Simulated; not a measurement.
Method: r2SCAN, with U_eff = 6.67 eV on Cu d (all-electron-ortho-atomic projectors), collinear spin; PAW, plane waves to 500 eV, 4×4×2 (shifted by 0, 0.5, 0.5 steps) mesh, fermi-dirac occupations (width 0.1 eV), atoms fixed.

Computed maps in the lattice plane spanned by a (left to right, 4.36 Å, 13 points from zero) and b (bottom to top, 4.28 Å, 13 points from zero), 90° apart, at height 0.492 along c. The fields are smooth PAW ones with compensation charges, not the true ones near nuclei.

Valence density. Digits on a logarithmic scale: 0 up to 0.03 e/Å³, each further digit a factor of 1.6, 9 from 1.3 e/Å³ up:
```
3578864334433
4699996433333
4899997433333
4799996433333
4589985433333
3456654344443
4444444457765
4444444589996
5444444699998
5444444699998
4444444599997
4344433468875
3445544345543
```

ELF. Ten even steps from '0' (0.11) to '9' (0.88):
```
0001000011110
0014310012220
0038720013321
0026510012220
0011100011110
0000000000000
0000000000000
0123220002210
0134420017940
0134420028941
0123320012310
0000000000000
0000000000000
```

Question: The cell is CuPbSeO. Which atoms lie within 0.2 Å of this plane, and where (fractions of a and b)?

Answer: Cu at (0.75, 0.26), Cu at (0.26, 0.75). The whole cell:
```
CELL_PARAMETERS angstrom
4.35507 -0.01505 0.00502
-0.01505 4.28167 -0.01250
0.01137 -0.02828 9.67431
ATOMIC_POSITIONS crystal
Cu 0.74987 0.26219 0.49166
Cu 0.25906 0.75364 0.51213
Se 0.24575 0.27139 0.34504
Se 0.74384 0.77148 0.65033
Pb 0.26282 0.76324 0.00139
Pb 0.75939 0.22296 0.00055
O 0.26522 0.27332 0.92762
O 0.72891 0.75695 0.06527
```

The state carries no moments; the state need not be the lowest.

Origin: a cell with some sites substituted, so it need not be a known compound. Caveats: the input typed no starting moments; the k mesh is coarse if the cell is a metal; atoms or cell far from equilibrium.

The run behind this (8 atoms in its input) needed 2.5 min of wall time on one thread (processor not recorded). The program was a development build.
